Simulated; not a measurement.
Method: DFT PBE, scalar-relativistic, plane waves, PAW. All cells share a 420 eV cutoff and Γ-centred k meshes spaced at most about 0.3 Å⁻¹ (about 0.25 or finer for metals, 2π included). No spin polarisation.

Temperature and zero-point effects are left out.

Compare these two cells of ZrF, each relaxed at this level.

1.

```cif
data_structure
_symmetry_space_group_name_H-M 'P6_3mc'
_symmetry_Int_Tables_number 186
_cell_length_a 3.1420
_cell_length_b 3.1420
_cell_length_c 7.6252
_cell_angle_alpha 90.000
_cell_angle_beta 90.000
_cell_angle_gamma 120.000
_cell_volume 65.19
loop_
_atom_site_label
_atom_site_type_symbol
_atom_site_symmetry_multiplicity
_atom_site_Wyckoff_symbol
_atom_site_fract_x
_atom_site_fract_y
_atom_site_fract_z
_atom_site_occupancy
Zr1 Zr 2 b 0.33333 0.66667 0.04350 1
F1 F 2 b 0.33333 0.66667 0.33860 1
```

2.

```cif
data_structure
_symmetry_space_group_name_H-M 'P4/nmm:1'
_symmetry_Int_Tables_number 129
_cell_length_a 3.3946
_cell_length_b 3.3946
_cell_length_c 5.3996
_cell_angle_alpha 90.000
_cell_angle_beta 90.000
_cell_angle_gamma 90.000
_cell_volume 62.22
loop_
_atom_site_label
_atom_site_type_symbol
_atom_site_symmetry_multiplicity
_atom_site_Wyckoff_symbol
_atom_site_fract_x
_atom_site_fract_y
_atom_site_fract_z
_atom_site_occupancy
Zr1 Zr 2 c 0.00000 0.50000 0.19893 1
F1 F 2 b 0.00000 0.00000 0.50000 1
```

Task: Which would you expect to be lower, and how large is the difference?

Result: Cell 2 is lower, by 0.45 eV/atom. Cell 1 has space group P6_3mc (No. 186), 16.3 Å³/atom and no gap on its mesh; cell 2 has the litharge type, space group P4/nmm (No. 129), 15.6 Å³/atom and no gap. The denser one is the lower, and pressure would at first widen the difference. In cell 1, Zr has 1 F at 2.25 Å, 3 F at 2.39 Å and 6 Zr at 3.14 Å; around F lie 1 Zr at 2.25 Å and 3 Zr at 2.39 Å. In cell 2, Zr is surrounded by 4 F at 2.35 Å; around F lie 4 Zr at 2.35 Å and 4 F at 2.40 Å. Both come from invented guesses.

Cells relaxed within their symmetry can be saddle points.
